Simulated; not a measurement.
Level of theory: DFT PBE, scalar-relativistic, plane waves, PAW. All cells share a 420 eV cutoff and Γ-centred k meshes spaced at most about 0.3 Å⁻¹ (2π included). No spin polarisation.

All energies are static (0 K, no zero-point motion).

Two forms of Zn3CdS4 were relaxed alike.

A.

```xyz
8
Lattice="5.5632 0.0000 0.0000 0.0000 5.5632 0.0000 0.0000 0.0000 5.5632" Properties=species:S:1:pos:R:3 pbc="T T T"
Zn    0.0000    2.7816    2.7816
Zn    2.7816    0.0000    2.7816
Zn    2.7816    2.7816    0.0000
Cd    0.0000    0.0000    0.0000
S     1.4582    1.4582    1.4582
S     4.1050    4.1050    1.4582
S     1.4582    4.1050    4.1050
S     4.1050    1.4582    4.1050
```

B.

```xyz
8
Lattice="-2.7842 2.7842 5.5441 2.7842 -2.7842 5.5441 2.7842 2.7842 -5.5441" Properties=species:S:1:pos:R:3 pbc="T T T"
Zn    0.0000    2.7842    2.7720
Zn    0.0000    0.0000    5.5441
Zn    2.7842    0.0000    2.7720
Cd    0.0000    0.0000    0.0000
S    -1.3107    1.3107    7.0001
S     1.3107    1.3107    4.0880
S     1.3107   -1.3107    7.0001
S     1.4734    1.4734   -1.4561
```

**Question.** Which is lower in energy, and by how much?

**Answer.** B is lower, by 6 meV/atom. A has Zn and Cd ordered on zinc blende sites, space group P-43m (No. 215), 21.5 Å³/atom and a gap of 1.68 eV on its mesh; B has Zn and Cd ordered on zinc blende sites, space group I-42m (No. 121), 21.5 Å³/atom and a gap of 1.68 eV. Counting S atoms around Cd and Zn (those within 1.25 times the shortest such distance or 1.15 times the sum of covalent radii), A and B both have Zn 4, Cd 4. Origin: A, reached from a Materials Project cell; B, invented. Shaken at random and relaxed again, B came back.

Kohn–Sham gaps at this level usually fall short of measured ones. Cells without such a test can be saddle points.
